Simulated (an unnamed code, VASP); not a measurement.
# Cross-check of MoSe2 between VASP and the unnamed code

Aim: how closely do two programs agree when they are given the same cell, functional and k mesh? The structure shown is the end of the unnamed-code relaxation below.

Calculated with the unnamed code; plane waves, with VASP 6.6.1 beside it; PBE with D3(BJ).

### 1. The starting structure

The cell holds 9 atoms: 3 Mo and 6 Se. Its edges and angles: a = 3.278 Å, b = 3.278 Å, c = 31.125 Å, α = 90.0°, β = 90.0°, γ = 120.0°. Vacuum lies along c.

### 2. The unnamed code: relaxation, PBE with D3(BJ)

The unnamed code runs on its PAW soft_1 files.

This run makes the geometry at which the two programs are then compared.

Contents of input.yaml:

```yaml
crystal:
  lattice:
    - [3.288, 0.0, 0.0]
    - [-1.644, 2.84749153, 0.0]
    - [0.0, 0.0, 31.125]
  atoms:
    - { symbol: Mo, position: [0.66666667, 0.33333333, 0.29277108] }
    - { symbol: Mo, position: [0.33333333, 0.66666667, 0.5] }
    - { symbol: Mo, position: [0.66666667, 0.33333333, 0.70722892] }
    - { symbol: Se, position: [0.33333333, 0.66666667, 0.24096386] }
    - { symbol: Se, position: [0.33333333, 0.66666667, 0.34457831] }
    - { symbol: Se, position: [0.33333333, 0.66666667, 0.65542169] }
    - { symbol: Se, position: [0.66666667, 0.33333333, 0.44819277] }
    - { symbol: Se, position: [0.33333333, 0.66666667, 0.75903614] }
    - { symbol: Se, position: [0.66666667, 0.33333333, 0.55180723] }
kpoints:
  mp_grid: { grid: [12, 12, 2] }
scf:
  occupations: { method: fermi_dirac, width: 0.02 }
hamiltonian:
  xc: pbe
  pseudopotentials: { kind: paw, paw: { folder: soft_1 } }
  dispersion: d3bj
basis:
  ecutwfc: 600
output:
  forces: true
  stress: true
relax:
  f_tol: 0.005
  max_steps: 70
  cell: { stress_tol: 0.02, p_target: 0, fix: [c, alpha, beta, gamma] }
```

Launch:

```
$ dft run input.yaml --threads 4 --pin off --max-ram 10240MiB --backend cpu --events-out ev --progress --plain --runs-dir out
```

Numbers of over 12 decimals in the logs are rounded to 6 here.

Output:

```text
Warning: crystal.symmetry: narrowed to the stabiliser of the fixed cell quantities (relax.cell.fix) — unitary ops 12 → 4. The narrowing is safe, since a smaller group never makes results wrong: the run goes on under it, on as many k-points as the starting group would need, or more. Excluded: 8 operations that would move a fixed cell quantity at a test strain (relax.cell.fix fixes c, alpha, beta, gamma). The cell can leave their symmetry as it relaxes.
Engine: dft, aarch64-unknown-linux-gnu
Pseudopotentials: kind: paw
Pseudopotential: Mo, paw, valence charge 14, recommended cutoff 420 eV (normal), soft_1/Mo.paw
Pseudopotential: Se, paw, valence charge 16, recommended cutoff 420 eV (normal), soft_1/Se.paw
Functional definition: PBE
  parameter kappa = 0.804
  parameter beta = 0.066725
  exchange = pbe_x(kappa = kappa, mu = beta*pi^2/3)
  correlation = pbe_c(beta = beta)
Crystal: 9 atoms, lattice volume = 291.409 Å³
Basis set: ecut = 600 eV, 9857 PW (Γ), exchange–correlation on 54×54×500 points (8 copies of the dense FFT grid, shifted against one another)
Bands: 83, of which v1, the nominal top of the filled ones, is band 69 counted from 1 (68 counted from 0)
Symmetry: 4 space group operations
k-points: 86 of 288 (time reversal used)
Non-local potential: Mo, projectors of the file, l = 0: 3, l = 1: 2, l = 2: 2, l = 3: 1
Non-local potential: Se, projectors of the file, l = 0: 2, l = 1: 2, l = 2: 3, l = 3: 1
PAW form: soft (Blöchl's): semilocal exchange-correlation on the pseudo side does not see the compensation charge
PAW one-centre angular grid: Mo, 590 points (default); XC on 64 Gauss nodes
PAW one-centre angular grid: Se, 590 points (default); XC on 64 Gauss nodes
Initial density: superposition of atomic densities (neutral atoms: chi_scale 0, normalization atom)
Initial wavefunctions: pseudopotential atomic-orbital guess
Functional: x = pbe(κ = 0.804, μ = 0.219515), c = pbe(β = 0.066725)
SCF iter   1: F=—  HF=-47695.143259 eV  |F-HF|=—  |Δ(HF+E_count)|=         —  Δρ=5.36e-2  dr2=1.18e1  ethr=3.10e-3  ⟨swp⟩=7.8  Hψ=27462  notcnv=0  defer=4
preconditioner: auto → Resta (q_TF=auto, 2.409 Å⁻¹)  ε∞=4.1  [insulator: Δε(μ)=1.012 eV  Ē_g=9.023 eV  σ=0.020 eV  W_gap=1.00  n_scr=76 (ndim 8)  ℏωp=16.0 eV  f_vac=0.383  D(μ)=0.00/eV (n_scr^D=0)  ε∞_Penn≈4.1  vacuum switching on, ρ_ref=5.9e-3 e/Å³]
SCF iter   2: F=—  HF=-47693.078647 eV  |F-HF|=—  |Δ(HF+E_count)|=    2.06e0  Δρ=2.23e-2  dr2=4.56e0  ethr=3.10e-3  ⟨swp⟩=3.1  Hψ=12748  notcnv=0  defer=524
SCF iter   3: F=—  HF=-47692.531509 eV  |F-HF|=—  |Δ(HF+E_count)|=   5.47e-1  Δρ=1.34e-2  dr2=5.61e-1  ethr=3.10e-3  ⟨swp⟩=2.0  Hψ=8827  notcnv=0  defer=506
SCF iter   4: F=—  HF=-47692.396265 eV  |F-HF|=—  |Δ(HF+E_count)|=   1.35e-1  Δρ=2.58e-3  dr2=3.71e-2  ethr=4.06e-4  ⟨swp⟩=2.8  Hψ=10692  notcnv=0  defer=506
SCF iter   5: F=—  HF=-47692.394145 eV  |F-HF|=—  |Δ(HF+E_count)|=   2.12e-3  Δρ=9.57e-4  dr2=9.15e-3  ethr=2.69e-5  ⟨swp⟩=4.1  Hψ=15674  notcnv=0  defer=506
SCF iter   6: F=—  HF=-47692.393360 eV  |F-HF|=—  |Δ(HF+E_count)|=   7.85e-4  Δρ=5.36e-4  dr2=2.56e-3  ethr=6.63e-6  ⟨swp⟩=2.2  Hψ=8799  notcnv=0  defer=506
SCF iter   7: F=—  HF=-47692.393402 eV  |F-HF|=—  |Δ(HF+E_count)|=   4.20e-5  Δρ=2.03e-4  dr2=3.83e-4  ethr=1.86e-6  ⟨swp⟩=2.2  Hψ=9911  notcnv=0  defer=506
SCF iter   8: F=—  HF=-47692.393442 eV  |F-HF|=—  |Δ(HF+E_count)|=   3.94e-5  Δρ=1.61e-4  dr2=1.26e-4  ethr=2.78e-7  ⟨swp⟩=3.0  Hψ=12991  notcnv=0  defer=506
SCF iter   9: F=—  HF=-47692.393435 eV  |F-HF|=—  |Δ(HF+E_count)|=   6.91e-6  Δρ=6.15e-5  dr2=2.92e-5  ethr=9.12e-8  ⟨swp⟩=2.0  Hψ=9496  notcnv=0  defer=506
SCF iter  10: F=—  HF=-47692.393346 eV  |F-HF|=—  |Δ(HF+E_count)|=   8.90e-5  Δρ=2.00e-5  dr2=1.34e-6  ethr=2.12e-8  ⟨swp⟩=2.0  Hψ=8387  notcnv=0  defer=506
SCF iter  11: F=—  HF=-47692.393347 eV  |F-HF|=—  |Δ(HF+E_count)|=   1.30e-6  Δρ=5.86e-6  dr2=4.41e-7  ethr=9.74e-10  ⟨swp⟩=3.6  Hψ=14702  notcnv=0  defer=506
SCF iter  12: F=-47692.393347 eV  HF=-47692.393347 eV  |F-HF|=1.62e-8  |Δ(HF+E_count)|=   3.78e-8  Δρ=2.81e-6  dr2=3.42e-8  ethr=7.25e-11  ⟨swp⟩=3.0  Hψ=24163  notcnv=0
SCF 1 converged in 12 iterations: F = -47692.393347 eV  dr2 = 3.42e-8
  greatest PAW one-centre occupation: 1.000 electrons in one spin orbital (limit 2), on the Se atom at site 8 (counted from 0), in its partial waves of l = 2
relax step   1: F+E_penalty+E_count = -47692.39334690 eV  Δ(F+E_penalty+E_count) = +0.000e0 eV  max|allowed force component| = 1.115e0 eV/Å  Δτ_max = 0.0000 Å  P = +2.807 GPa  Ω = 291.409 Å³  fix = [c, alpha, beta, gamma]  reactions: c +5.182 GPa; gamma +0.000 GPa/rad  (12 SCF iters, dr2 threshold 1.00e-7 eV, accepted)
[...]
relax step   5: F+E_penalty+E_count = -47692.59082216 eV  Δ(F+E_penalty+E_count) = -3.707e-4 eV  max|allowed force component| = 1.556e-3 eV/Å  Δτ_max = 0.0177 Å  P = +0.007 GPa  Ω = 289.745 Å³  energy of the carried Pulay correction = +1.421e-5 eV  fix = [c, alpha, beta, gamma]  reactions: c +0.015 GPa; gamma -0.000 GPa/rad  (9 SCF iters, dr2 threshold 3.63e-8 eV, accepted)
[...]
relax step   6: F+E_penalty+E_count = -47692.59084934 eV  Δ(F+E_penalty+E_count) = -2.718e-5 eV  max|allowed force component| = 8.731e-4 eV/Å  Δτ_max = 0.0068 Å  P = -0.006 GPa  Ω = 289.728 Å³  energy of the carried Pulay correction = +1.435e-5 eV  fix = [c, alpha, beta, gamma]  reactions: c -0.017 GPa; gamma +0.000 GPa/rad  (12 SCF iters, accepted)
[...]
relax step   7: F+E_penalty+E_count = -47692.59083614 eV  Δ(F+E_penalty+E_count) = +1.320e-5 eV  max|allowed force component| = 8.722e-4 eV/Å  Δτ_max = 0.0000 Å  P = -0.006 GPa  Ω = 289.728 Å³  fix = [c, alpha, beta, gamma]  reactions: c -0.017 GPa; gamma +0.000 GPa/rad  stress off target by 9.18e-5 GPa on what of the cell is left free  SCF on the basis re-selected at this cell (its energy is not comparable with the rows above)  (5 SCF iters)
basis re-selected at this cell: Δ(F+E_penalty+E_count) = +1.320e-5 eV, ΔP = -0.000 GPa vs the last step (what re-selecting the basis moved, of the pressure what is left beyond the Pulay correction that the steps carried, after the strain that the cell walked since its last selection, with what the two solves' SCF thresholds leave and, on support functions, any second-order correction that the steps lacked; it is no m [...]
SCF converged after 5 iterations
Free energy (F): -47692.590836 eV
Harris-Foulkes:  -47692.590836 eV  (|F-HF|=5.09e-11)
Internal energy: -47692.590836 eV  (E = F + TS)
E sigma→0 (E₀):  -47692.590836 eV
Fermi energy:    6.162460 eV
--- Per-component energies (eV) ---
  E_band       = -3364.781366
  E_kinetic    = 1934.941183
  E_local      = -171229.844472  (includes V_loc(G=0)·N_el)
  E_nonlocal   = -1679.219994
  E_hartree    = 85211.407337
  E_xc         = -1042.378859
  E_vxc        = -1205.706141  (∫ρ·V_xc dr)
  E_paw        = -22416.044026  (= ΣΔE_a)
  E_vpaw       = -1607.766456  (= ΣTr[D̂ρ^β])
  E_aug_tail   = 0.000021  (compensation charges beyond the density's cutoff)
  E_ewald      = 61532.449450
  E_disp       = -3.901477  (pairwise vdW)
  E_smearing   = -0.000000  (= −TS)
  E_closure    = 0.000000  (closes the sum)
  Σ components = -47692.590836   (vs F -47692.590836, Δ=0.00e0)
--- Forces (eV/Å), atoms counted from 1 ---
  atom   1  Mo    -0.00000002     0.00000001    -0.00061296
  atom   2  Mo     0.00000004    -0.00000002     0.00000000
  atom   3  Mo    -0.00000002     0.00000001     0.00061296
  atom   4  Se     0.00000001    -0.00000001     0.00087222
  atom   5  Se    -0.00000003     0.00000002    -0.00041616
  atom   6  Se    -0.00000003     0.00000002     0.00041616
  atom   7  Se     0.00000001    -0.00000001    -0.00022236
  atom   8  Se     0.00000001    -0.00000001    -0.00087222
  atom   9  Se     0.00000001    -0.00000001     0.00022236
  max |Σ_I F_I| component: 9.53e-9 eV/Å
--- Stress (GPa, compression-positive) ---
       -0.000092      -0.000000       0.000000
       -0.000000      -0.000092       0.000000
        0.000000       0.000000      -0.016636
  P = ⅓ Tr σ = -0.0056 GPa (-0.056 kbar)
--- Relaxed structure (6 steps of the walk, 5 accepted, 1 SCFs on fresh bases) ---
  F+E_penalty+E_count = -47692.59083614 eV   max|allowed force component| = 8.722e-4 eV/Å   (the final SCF, on the basis selected at the relaxed cell)
  cell:  # Å, volume = 289.7279 Å³
    - [3.278500, 1.0917742906163711e-19, 0.0]
    - [-1.639250, 2.839264, 0.0]
    - [0.0, 0.0, 31.125]
  atoms:
    - { symbol: Mo, position: [0.666667, 0.333333, 0.295268] }
    - { symbol: Mo, position: [0.333333, 0.666667, 0.500000] }
    - { symbol: Mo, position: [0.666667, 0.333333, 0.704732] }
    - { symbol: Se, position: [0.333333, 0.666667, 0.241448] }
    - { symbol: Se, position: [0.333333, 0.666667, 0.349077] }
    - { symbol: Se, position: [0.333333, 0.666667, 0.650923] }
    - { symbol: Se, position: [0.666667, 0.333333, 0.446233] }
    - { symbol: Se, position: [0.333333, 0.666667, 0.758552] }
    - { symbol: Se, position: [0.666667, 0.333333, 0.553767] }
```

Together with a second run for the bands and any earlier pass of the relaxation (not shown), it took 9.8 min on 4 threads of Arm Neoverse V2, shared host.

The column dr2 measures how far the density is from self-consistency, as an energy; F and HF (Harris–Foulkes) agree once it is small.

### 3. VASP: single point, PBE with D3(BJ)

The same cell, functional, mesh and smearing now go to VASP, with its own data sets.

Lines of VASP's logs that name or quote its potential files are left out.

Contents of INCAR:

```
SYSTEM = MoSe2
PREC = Accurate
ENCUT = 500
EDIFF = 1E-06
NELM = 120
ISMEAR = -1
SIGMA = 0.02
LREAL = .FALSE.
ALGO = Normal
GGA = PE
IVDW = 12
NBANDS = 48
LASPH = .TRUE.
LORBIT = 11
LWAVE = .FALSE.
LCHARG = .FALSE.
ISIF = 2
GGA_COMPAT = .FALSE.
EFERMI = MIDGAP
KPAR = 2
```

Contents of POSCAR:

```
MoSe2
1.0
    3.2784997543      0.0000000000      0.0000000000
   -1.6392498772      2.8392640735      0.0000000000
    0.0000000000      0.0000000000     31.1250000000
Mo Se
3 6
Direct
    0.6666666782      0.3333333218      0.2952681320
    0.3333333449      0.6666666551      0.5000000000
    0.6666666782      0.3333333218      0.7047318680
    0.3333333449      0.6666666551      0.2414478520
    0.3333333449      0.6666666551      0.3490765966
    0.3333333449      0.6666666551      0.6509234034
    0.6666666782      0.3333333218      0.4462331795
    0.3333333449      0.6666666551      0.7585521480
    0.6666666782      0.3333333218      0.5537668205
```

Contents of KPOINTS:

```
Automatic mesh
0
Gamma
12 12 2
0 0 0
```

The projector-augmented-wave data sets are Mo_sv and Se (PBE family, release 64).

Launch:

```
$ mpirun -np 2 vasp_std
```

Output:

```text
[banner, memory and clock lines left out]
running    2 mpi-ranks, on    1 nodes
 distrk:  each k-point on    1 cores,    2 groups
 distr:  one band on    1 cores,    1 groups

 POSCAR found type information on POSCAR MoSe
 POSCAR found :  2 types and       9 ions
 LDA part: xc-table for (Slater+PW92), standard interpolation
 POSCAR, INCAR and KPOINTS ok, starting setup
 FFT: planning ... GRIDC
 FFT: planning ... GRID_SOFT
 FFT: planning ... GRID
 WAVECAR not read
 entering main loop
       N       E                     dE             d eps       ncg     rms          rms(c)
DAV:   1     0.652938932502E+03    0.65294E+03   -0.40972E+04  4472   0.138E+03
DAV:   2    -0.167732825051E+02   -0.66971E+03   -0.64964E+03  4440   0.342E+02
DAV:   3    -0.609682739286E+02   -0.44195E+02   -0.43169E+02  4480   0.762E+01
DAV:   4    -0.626862179416E+02   -0.17179E+01   -0.17042E+01  4800   0.136E+01
DAV:   5    -0.627302848831E+02   -0.44067E-01   -0.43963E-01  4672   0.211E+00    0.308E+01
DAV:   6    -0.608974377751E+02    0.18328E+01   -0.19882E+01  4016   0.199E+01    0.925E+00
DAV:   7    -0.605221980813E+02    0.37524E+00   -0.12826E+01  4048   0.151E+01    0.849E+00
DAV:   8    -0.597925627614E+02    0.72964E+00   -0.25360E+00  4344   0.718E+00    0.213E+00
DAV:   9    -0.598068102140E+02   -0.14247E-01   -0.30831E-01  4688   0.210E+00    0.140E+00
DAV:  10    -0.597924598324E+02    0.14350E-01   -0.57142E-02  4488   0.118E+00    0.268E-01
DAV:  11    -0.597923896771E+02    0.70155E-04   -0.51475E-03  5152   0.304E-01    0.120E-01
DAV:  12    -0.597919797754E+02    0.40990E-03   -0.95371E-04  4592   0.140E-01    0.622E-02
DAV:  13    -0.597919042149E+02    0.75561E-04   -0.24808E-04  4552   0.655E-02    0.231E-02
DAV:  14    -0.597918851404E+02    0.19074E-04   -0.10476E-04  4424   0.363E-02    0.202E-02
DAV:  15    -0.597919252662E+02   -0.40126E-04   -0.66175E-05  4048   0.236E-02    0.103E-02
DAV:  16    -0.597920072663E+02   -0.82000E-04   -0.27513E-05  4104   0.158E-02    0.551E-03
DAV:  17    -0.597920321344E+02   -0.24868E-04   -0.56617E-06  3752   0.653E-03    0.378E-03
DAV:  18    -0.597920524890E+02   -0.20355E-04   -0.16786E-06  3136   0.389E-03    0.211E-03
DAV:  19    -0.597920687665E+02   -0.16277E-04   -0.24932E-06  3256   0.253E-03    0.160E-03
DAV:  20    -0.597920954475E+02   -0.26681E-04   -0.16819E-06  3040   0.211E-03    0.999E-04
DAV:  21    -0.597921065532E+02   -0.11106E-04   -0.26827E-07  2712   0.970E-04    0.618E-04
DAV:  22    -0.597921185300E+02   -0.11977E-04   -0.75985E-07  2840   0.111E-03    0.200E-04
DAV:  23    -0.597921206138E+02   -0.20837E-05   -0.11917E-07  2576   0.537E-04    0.182E-04
DAV:  24    -0.597921213527E+02   -0.73890E-06   -0.45224E-08  2336   0.332E-04
   1 F= -.63692954E+02 E0= -.63692954E+02  d E =-.248274E-11
```

(Continued in part 2 of 2.)

[Lines on the potential files, build, host, timing and source positions are cut from VASP's logs without a mark.]

[Logs are printed without paths, hosts, clocks, repeated set-up lines and the standing remarks that a program may print on its own settings, such as how far it seeks lower states.]

[Hosts, paths, dates, database ids (printed as entryN), source tags and the programs' standing remarks are cut or masked in the printed files.]

[VASP runs that did not converge can be left out without a line of their own.]
